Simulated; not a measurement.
An input:

```yaml
crystal:
  lattice:
    - [4.5677646554, 0.0, 0.0]
    - [-2.2838823277, 3.9558002301, 0.0]
    - [0.0, 0.0, 2.8263991346]
  atoms:
    - { symbol: Ir, position: [0.0, 1.0, 0.0] }
    - { symbol: Ir, position: [0.3333333333, 0.6666666667, 0.5] }
    - { symbol: Ir, position: [0.6666666667, 0.3333333333, 0.5] }
hamiltonian:
  xc: blyp
  pseudopotentials:
    kind: paw
    paw:
      Ir: "pseudopotentials/Ir.paw"
basis:
  ecutwfc: 420
  fft_grid_basis: typed
kpoints:
  mp_grid: { grid: [9, 9, 13], shift: [0, 0, 0] }
magnetization:
  spin_polarized: false
scf:
  occupations: { method: fermi_dirac, width: 0.1 }
  lower_state_search: "off"
output:
  stress: true
```

Terminal output

```
Engine: dft, x86_64-unknown-linux-gnu
Pseudopotentials: kind: paw
Pseudopotential: Ir, paw, valence charge 17, recommended cutoff 420 eV (normal) 
Functional definition: BLYP
  parameter beta = 0.0042
  parameter a = 0.04918
  parameter b = 0.132
  parameter c = 0.2533
  parameter d = 0.349
  exchange = b88_x(beta = beta)
  correlation = lyp_c(a = a, b = b, c = c, d = d)
Crystal: 3 atoms, lattice volume = 51.071 Å³
Basis set: ecut = 420 eV, 975 PW (Γ), exchange–correlation on 64×64×40 points (8 copies of the dense FFT grid, shifted against one another)
Bands: 31, of which v1, the nominal top of the filled ones, is band 26 counted from 1 (25 counted from 0)
Symmetry: 24 space group operations
Space group: P6/mmm (ITA 191), of the structure as read, at distance tolerance 3.7e-5 Å
k-points: 84 of 1053
Non-local potential: Ir, projectors of the file, l = 0: 3, l = 1: 2, l = 2: 2, l = 3: 1
PAW form: soft (Blöchl's): semilocal exchange-correlation on the pseudo side does not see the compensation charge
PAW frozen core: Ir, regenerated for the run's functional, and the local potential with it (the file was generated under x = pbe(κ = 0.804, μ = 0.2195149727645171), c = pbe(β = 0.06672455060314922))
PAW one-centre angular grid: Ir, 590 points (default); XC on 64 Gauss nodes
Initial density: superposition of atomic densities (neutral atoms: chi_scale 0, normalization atom), corrected by the library's trained network
Initial wavefunctions: pseudopotential atomic-orbital guess
Functional: x = b88, c = lyp
SCF iter   1: F=—  HF=-35881.210137 eV  |F-HF|=—  |Δ(HF+E_count)|=         —  Δρ=1.44e-2  dr2=1.64e-1  ethr=1.77e-3  ⟨swp⟩=4.6  Hψ=8451  notcnv=0
SCF iter   2: F=—  HF=-35881.205390 eV  |F-HF|=—  |Δ(HF+E_count)|=   4.75e-3  Δρ=1.01e-2  dr2=9.82e-2  ethr=3.22e-4  ⟨swp⟩=1.0  Hψ=3276  notcnv=0
SCF iter   3: F=—  HF=-35881.197823 eV  |F-HF|=—  |Δ(HF+E_count)|=   7.57e-3  Δρ=1.73e-3  dr2=2.65e-3  ethr=1.93e-4  ⟨swp⟩=1.0  Hψ=2605  notcnv=0
SCF iter   4: F=—  HF=-35881.197666 eV  |F-HF|=—  |Δ(HF+E_count)|=   1.58e-4  Δρ=6.64e-4  dr2=1.49e-4  ethr=5.19e-6  ⟨swp⟩=2.0  Hψ=3512  notcnv=0
SCF iter   5: F=—  HF=-35881.197665 eV  |F-HF|=—  |Δ(HF+E_count)|=   3.41e-7  Δρ=1.43e-4  dr2=4.45e-6  ethr=2.92e-7  ⟨swp⟩=2.1  Hψ=3769  notcnv=0
SCF iter   6: F=—  HF=-35881.197684 eV  |F-HF|=—  |Δ(HF+E_count)|=   1.86e-5  Δρ=2.07e-5  dr2=1.05e-7  ethr=8.72e-9  ⟨swp⟩=2.0  Hψ=3762  notcnv=0
SCF iter   7: F=-35881.197684 eV  HF=-35881.197684 eV  |F-HF|=1.58e-9  |Δ(HF+E_count)|=   2.62e-7  Δρ=3.53e-6  dr2=4.05e-9  ethr=1.96e-10  ⟨swp⟩=4.0  Hψ=8459  notcnv=0
SCF 1 converged in 7 iterations: F = -35881.197684 eV  dr2 = 4.05e-9
SCF converged after 7 iterations
Free energy (F): -35881.197684 eV
Harris-Foulkes:  -35881.197684 eV  (|F-HF|=1.58e-9)
Internal energy: -35881.006468 eV  (E = F + TS)
E sigma→0 (E₀):  -35881.102076 eV
Entropy (-TS):   -0.191216 eV (-63.739 meV/atom)
Fermi energy:    20.827833 eV
--- Per-component energies (eV) ---
  E_band       = -459.192736
  E_kinetic    = 1857.702283
  E_local      = -3864.068073  (includes V_loc(G=0)·N_el)
  E_nonlocal   = 216.168594
  E_hartree    = 1449.170037
  E_xc         = -786.168911
  E_vxc        = -875.822061  (∫ρ·V_xc dr)
  E_paw        = -27758.350709  (= ΣΔE_a)
  E_vpaw       = -691.514079  (= ΣTr[D̂ρ^β])
  E_aug_tail   = 0.000113  (compensation charges beyond the density's cutoff)
  E_ewald      = -6995.910256
  E_core_change = 0.450453  (= ΣΔE_core)
  E_smearing   = -0.191216  (= −TS)
  E_closure    = -0.000000  (closes the sum)
  Σ components = -35881.197684   (vs F -35881.197684, Δ=0.00e0)
--- Stress (GPa, compression-positive) ---
      -17.329411      -0.000000      -0.000000
       -0.000000     -17.329411       0.000000
       -0.000000       0.000000     -16.040683
  P = ⅓ Tr σ = -16.8998 GPa (-168.998 kbar)
```

The BLYP equation of state behind this (3 atoms in its input) took 1.7 s of wall time on 2 threads of Intel Xeon 6975P-C (Granite Rapids). The host was shared, and the program was a development build.
